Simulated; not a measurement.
# ZnCd₃Se₃S: from a guess to a relaxed structure

The calculation used DFT PBE, scalar-relativistic, plane waves, PAW. Cutoff 420 eV, Gaussian smearing, Γ-centred meshes. Cell and atoms relax first on a coarse mesh, the cell is then made exact in the group found at 0.06 to 0.08 Å, and last on a converged mesh; the steps can't lower the symmetry of their start. No spin polarisation.

This trial cell of ZnCd₃Se₃S was written down by chemical analogy (Pmm2, No. 25). Its size is a guess.

```
CELL_PARAMETERS angstrom
4.17000 0.00000 0.00000
0.00000 4.17000 0.00000
0.00000 0.00000 11.80000
ATOMIC_POSITIONS crystal
Zn 0.00000 0.00000 0.00000
Cd 0.00000 0.00000 0.50000
Cd 0.50000 0.50000 0.75000
Cd 0.50000 0.50000 0.25000
Se 0.50000 0.00000 0.37500
Se 0.00000 0.50000 0.62500
Se 0.50000 0.00000 0.87500
S 0.00000 0.50000 0.12500
```

Formation energies are uncorrected and refer to the elements' standard structures at the same level.

Question: Which structure results?

Answer: The symmetry stays Pmm2 (No. 25). The volume per atom grows by 5.7 %, from 25.6 to 27.1 Å³. The shortest distance goes from 2.55 Å (Cd–S, Cd–Se and Zn–S) to 2.43 Å (Zn–S). The end is written in a standard setting, so origin, axes and order of atoms can differ from the start's. Conventional cell: a = 4.220 Å, b = 4.246 Å, c = 12.104 Å. Zn is surrounded by 2 S at 2.43 Å and 2 Se at 2.51 Å; Cd on its first site is surrounded by 4 Se at 2.66 Å; Cd on its second site is surrounded by 4 Se at 2.66–2.67 Å; Se on its first site is surrounded by 4 Cd at 2.66 Å; S is surrounded by 2 Zn at 2.43 Å and 2 Cd at 2.58 Å; 3 more sites not described.

```cif
data_structure
_symmetry_space_group_name_H-M 'Pmm2'
_symmetry_Int_Tables_number 25
_cell_length_a 4.2199
_cell_length_b 4.2461
_cell_length_c 12.1037
_cell_angle_alpha 90.000
_cell_angle_beta 90.000
_cell_angle_gamma 90.000
_cell_volume 216.88
loop_
_atom_site_label
_atom_site_type_symbol
_atom_site_symmetry_multiplicity
_atom_site_Wyckoff_symbol
_atom_site_fract_x
_atom_site_fract_y
_atom_site_fract_z
_atom_site_occupancy
Zn1 Zn 1 a 0.00000 0.00000 0.99110 1
Cd1 Cd 1 a 0.00000 0.00000 0.50355 1
Cd2 Cd 1 d 0.50000 0.50000 0.23606 1
Cd3 Cd 1 d 0.50000 0.50000 0.77062 1
Se1 Se 1 b 0.00000 0.50000 0.63646 1
Se2 Se 1 c 0.50000 0.00000 0.36915 1
Se3 Se 1 b 0.00000 0.50000 0.10149 1
S1 S 1 c 0.50000 0.00000 0.89157 1
```

Question: How does it come out in energy, and is it a metal?

Answer: The energy over the elements is −0.648 eV/atom and the gap on the 6×6×4 mesh of the 8-atom cell is 0.64 eV.

A negative formation energy is needed for stability but isn't enough: competing phases decide.

The last run used Gaussian smearing of 0.02 eV. Kohn–Sham gaps at this level usually fall short of measured ones. The reference forms of S and Se are held partly by dispersion forces, which this level lacks. A later test with randomly moved atoms came back to the same energy, though modes that don't fit the test's cell weren't probed.

Cost: of two of the runs behind this (PBE cell relaxation; inputs of 8 atoms), the shorter needed 34 s of wall time and the longer 4 min, on one thread of Intel Xeon Platinum 8259CL (Skylake/Cascade Lake). Launch command: `dft run input.yaml --threads 1 --pin off --max-ram 2560MiB --backend cpu --events-out ev --progress --plain --runs-dir out`. The hosts were shared, so the times are rough. The program was a development build.
